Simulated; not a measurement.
Theory: DFT PBE, scalar-relativistic, plane waves, PAW. All cells share a 420 eV cutoff and Γ-centred k meshes spaced at most about 0.3 Å⁻¹ (about 0.25 or finer for metals, 2π included). No spin polarisation.

These are static total energies at zero pressure.

Compare these two cells of Mg2GeN2, each relaxed at this level.

A.

```
Mg Ge N
1.0
    -1.55344    1.55344    6.19917
     1.55344   -1.55344    6.19917
     1.55344    1.55344   -6.19917
Mg Ge N
2 1 2
Direct
  0.33258 0.33258 0.00000
  0.66742 0.66742 0.00000
  0.00000 0.00000 0.00000
  0.15374 0.15374 0.00000
  0.84627 0.84627 0.00000
```

B.

```
Mg Ge N
1.0
     1.56587    0.90406    7.64457
    -1.56587    0.90406    7.64457
     0.00000   -1.80811    7.64457
Mg Ge N
2 1 2
Direct
  0.62759 0.62759 0.62759
  0.20179 0.20179 0.20179
  0.41099 0.41099 0.41099
  0.91719 0.91719 0.91719
  0.78565 0.78565 0.78565
```

Task: Which form is favoured at zero pressure, and by what margin per atom?

Result: B is lower, by 60 meV/atom. A has space group I4/mmm (No. 139), 12.0 Å³/atom and no gap on its mesh; B has space group R3m (No. 160), 13.0 Å³/atom and a gap of 0.58 eV. Counting N atoms around Ge and Mg (those within 1.25 times the shortest such distance or 1.15 times the sum of covalent radii, 1.27 where that leaves under three; a plus sign parts nearer from farther groups; a slash parts the counts of unlike sites), A has Mg 5, Ge 2 and B has Mg 3/3+3, Ge 3. The lower one is the more open, so pressure narrows the difference. Both come from invented guesses.

Kohn–Sham gaps at this level usually fall short of measured ones. The zero gap of I4/mmm may come from the functional, which often closes small gaps. Cells relaxed within their symmetry can be saddle points.
